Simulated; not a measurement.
This trial cell of SiW7 was written down by chemical analogy (Pm-3, No. 200). Its size is a guess.

```
Si W
1.0
     5.06100    0.00000    0.00000
     0.00000    5.06100    0.00000
     0.00000    0.00000    5.06100
Si W
1 7
Direct
  0.00000 0.00000 0.00000
  0.50000 0.25000 0.00000
  0.50000 0.75000 0.00000
  0.75000 0.00000 0.50000
  0.25000 0.00000 0.50000
  0.00000 0.50000 0.75000
  0.00000 0.50000 0.25000
  0.50000 0.50000 0.50000
```

Level of theory: DFT PBE, scalar-relativistic, plane waves, PAW. Cutoff 420 eV, Gaussian smearing, Γ-centred meshes. Cell and atoms relax first on a coarse mesh, the cell is then made exact in the group found at 0.06 to 0.08 Å, and last on a converged mesh; the steps can't lower the symmetry of their start. No spin polarisation.

A guess keeps its type if space group and coordination stay and the shape of the cell changes little (axis ratios within about 15 %, angles within 6°); the volume may change.

Question: Will the relaxed cell still be of the starting type?

Answer: It keeps its type. The symmetry stays Pm-3 (No. 200). The volume per atom shrinks by 2.1 %, from 16.2 to 15.9 Å³. The shortest distance goes from 2.53 Å (W–W) to 2.50 Å (W–W). Counting neighbours within 15 % of an atom's shortest distance, the start has Si 12, W 6/12 and the end Si 12, W 6/12.

The last run used a 6×6×6 mesh for its 8-atom cell and Gaussian smearing of 0.10 eV. These runs have no spin–orbit coupling, which can matter for W. A later test with randomly moved atoms came back to the same energy, though modes that don't fit the test's cell weren't probed. Another cell of the same search, in P4/mmm, lies 13 meV/atom lower, so this cell isn't the stable form at this level.

In counts of neighbours, a slash parts the counts of unlike sites.

Time and hardware: 3 of the runs behind this (PBE cell relaxation; inputs of 8 atoms) took 9 s to 1.9 min of wall time each, on one thread of Intel Xeon 6975P-C (Granite Rapids). Launch command: `dft run input.yaml --threads 1 --pin off --max-ram 2560MiB --backend cpu --events-out ev --progress --plain --runs-dir out`. The hosts were shared, so the times are rough. The program was a development build.
